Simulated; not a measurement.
input.yaml

```yaml
crystal:
  lattice:
    - [2.2513737609, 0.0, 0.0]
    - [0.0, 2.2513737609, 0.0]
    - [0.0, 0.0, 2.2513737609]
  atoms:
    - { symbol: Cr, position: [0.0, 0.0, 0.0] }
hamiltonian:
  xc: lda
  pseudopotentials:
    kind: paw
    paw:
      Cr: "pseudopotentials/Cr.paw"
basis:
  ecutwfc: 420
  fft_grid_basis: typed
kpoints:
  mp_grid: { grid: [15, 15, 15], shift: [0, 0, 0] }
magnetization:
  spin_polarized: false
scf:
  occupations: { method: fermi_dirac, width: 0.1 }
  lower_state_search: "off"
output:
  stress: true
```

and its output:

```
Warning: the record states the generating functional pbe (its physics header spells it `PBE`), which answers neither for hamiltonian.xc's functional nor for the lda family's — results may be inconsistent (PPs are generated against a specific XC)
Engine: dft, x86_64-unknown-linux-gnu
Pseudopotentials: kind: paw
Pseudopotential: Cr, paw, valence charge 14, recommended cutoff 420 eV (normal) 
Functional definition: SPW92
  exchange = slater_x
  correlation = pw_c
Crystal: 1 atoms, lattice volume = 11.412 Å³
Basis set: ecut = 420 eV, 251 PW (Γ)
Bands: 11, of which v1, the nominal top of the filled ones, is band 7 counted from 1 (6 counted from 0)
Symmetry: 48 space group operations
Space group: Pm-3m (ITA 221), of the structure as read, at distance tolerance 2.3e-5 Å
k-points: 120 of 3375
Non-local potential: Cr, projectors of the file, l = 0: 3, l = 1: 2, l = 2: 3, l = 3: 1
PAW form: soft (Blöchl's): semilocal exchange-correlation on the pseudo side does not see the compensation charge
PAW frozen core: Cr, regenerated for the run's functional, and the local potential with it (the file was generated under x = pbe(κ = 0.804, μ = 0.2195149727645171), c = pbe(β = 0.06672455060314922))
PAW one-centre angular grid: Cr, 590 points (default); XC on 64 Gauss nodes
Initial density: superposition of atomic densities (neutral atoms: chi_scale 0, normalization atom), corrected by the library's trained network
Initial wavefunctions: pseudopotential atomic-orbital guess
Functional: x = slater, c = lda
SCF iter   1: F=—  HF=-3322.022855 eV  |F-HF|=—  |Δ(HF+E_count)|=         —  Δρ=1.41e-2  dr2=1.34e-2  ethr=1.77e-3  ⟨swp⟩=3.8  Hψ=6432  notcnv=0
SCF iter   2: F=—  HF=-3322.019236 eV  |F-HF|=—  |Δ(HF+E_count)|=   3.62e-3  Δρ=2.74e-3  dr2=2.76e-4  ethr=9.60e-5  ⟨swp⟩=2.9  Hψ=3214  notcnv=0
SCF iter   3: F=—  HF=-3322.019113 eV  |F-HF|=—  |Δ(HF+E_count)|=   1.23e-4  Δρ=1.21e-3  dr2=4.40e-5  ethr=1.97e-6  ⟨swp⟩=2.0  Hψ=2020  notcnv=0
SCF iter   4: F=—  HF=-3322.019100 eV  |F-HF|=—  |Δ(HF+E_count)|=   1.23e-5  Δρ=1.61e-4  dr2=1.70e-6  ethr=3.14e-7  ⟨swp⟩=2.0  Hψ=2092  notcnv=0
iter 5 did not close the SCF: its close was put off for the readings that it lacked (scf_convergence_deferred on its scf_iter line)
SCF iter   5: F=-3322.019101 eV  HF=-3322.019101 eV  |F-HF|=2.65e-8  |Δ(HF+E_count)|=   8.31e-7  Δρ=2.09e-5  dr2=3.18e-8  ethr=1.22e-8  ⟨swp⟩=2.0  Hψ=1672  notcnv=0
SCF iter   6: F=-3322.019101 eV  HF=-3322.019101 eV  |F-HF|=8.73e-11  |Δ(HF+E_count)|=   8.24e-9  Δρ=2.40e-6  dr2=2.01e-10  ethr=2.27e-10  ⟨swp⟩=2.0  Hψ=4112  notcnv=0
SCF 1 converged in 6 iterations: F = -3322.019101 eV  dr2 = 2.01e-10
SCF converged after 6 iterations
Free energy (F): -3322.019101 eV
Harris-Foulkes:  -3322.019101 eV  (|F-HF|=8.73e-11)
Internal energy: -3321.972232 eV  (E = F + TS)
E sigma→0 (E₀):  -3321.995667 eV
Entropy (-TS):   -0.046869 eV (-46.869 meV/atom)
Fermi energy:    19.404293 eV
--- Per-component energies (eV) ---
  E_band       = -140.259153
  E_kinetic    = 348.186588
  E_local      = -1240.656961  (includes V_loc(G=0)·N_el)
  E_nonlocal   = 87.510994
  E_hartree    = 544.843820
  E_xc         = -139.465607
  E_vxc        = -178.921075  (∫ρ·V_xc dr)
  E_paw        = -1144.333206  (= ΣΔE_a)
  E_vpaw       = -246.067239  (= ΣTr[D̂ρ^β])
  E_aug_tail   = 0.000347  (compensation charges beyond the density's cutoff)
  E_ewald      = -1778.423332
  E_core_change = 0.365125  (= ΣΔE_core)
  E_smearing   = -0.046869  (= −TS)
  E_closure    = 0.000000  (closes the sum)
  Σ components = -3322.019101   (vs F -3322.019101, Δ=0.00e0)
--- Stress (GPa, compression-positive) ---
       10.333580       0.000000       0.000000
        0.000000      10.333580       0.000000
        0.000000       0.000000      10.333580
  P = ⅓ Tr σ = 10.3336 GPa (103.336 kbar)
```

Launched by

```sh
dft run input.yaml --threads 2 --pin off --max-ram 5120MiB --backend cpu --events-out ev --progress --plain --runs-dir out
```

On 2 threads of Intel(R) Xeon(R) Platinum 8375C CPU @ 2.90GHz (Ice Lake) (shared host) this took about 0.69 s of wall time and 1 s of CPU time.
